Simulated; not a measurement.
RbSnI3 in the cubic perovskite structure, relaxed with r2SCAN in a PAW code: space group Pm-3m (No. 221), cubic; a = 6.224 Å in the conventional setting, 48.22 Å³ an atom. Rb has 12 I at 4.40 Å; Sn has 6 I at 3.11 Å; I has 2 Sn at 3.11 Å and 4 Rb at 4.40 Å. The cell was then strained (x, y and z are the cube axes), with the atoms relaxed again; stress is positive in compression. (Calculated; spin-unpolarised; the phase may be known or hypothetical.)

- Uniaxial -1.5 % along x, other directions held: r2SCAN's stress changes by +0.69 GPa along the strain and +0.08 GPa across it.
- Epitaxial strain of -2.0 % in the (001) plane: the free normal strain is +0.50 % and the in-plane stress changes by +1.04 GPa.

**Estimate C₁₁, C₁₂ and the bulk modulus from the uniaxial step.** With compression positive, C₁₁ ≈ −Δσ∥/ε = (-0.69)/(-0.0150) = 46 GPa and C₁₂ ≈ (-0.08)/(-0.0150) = 5 GPa; B = (C₁₁ + 2C₁₂)/3 = 19 GPa. A one-sided step carries third-order terms: it reads high by some per cent.

**What do the film's normal strain and stress say about the elastic constants?** ε⊥/ε∥ = (+0.0050)/(-0.0200) = -0.25, which linear elasticity sets to −2C₁₂/C₁₁ = -0.23 from the uniaxial step. The biaxial modulus is M = −Δσ/ε∥ = 52 GPa (C₁₁ + C₁₂ − 2C₁₂²/C₁₁ = 50 GPa).

**How much elastic energy does the film store, with 48.22 Å³ an atom?** u = M ε∥² = −Δσ ε∥ = -1.04 × (-0.0200) = 0.0208 GPa, and 1 GPa Å³ is 6.2415 meV: 6.26 meV an atom. The total energies of the two runs differ by 6.03 meV an atom.

Time and hardware: 3 timed runs behind this (r2SCAN single point; inputs of 5 atoms) took 23 to 33 s of wall time each, on 2 threads (processor not recorded). Launch command: `dft run input.yaml --threads 2 --pin off --max-ram 2211MiB --backend cpu --events-out ev --progress --plain --runs-dir out`. The program was a development build.
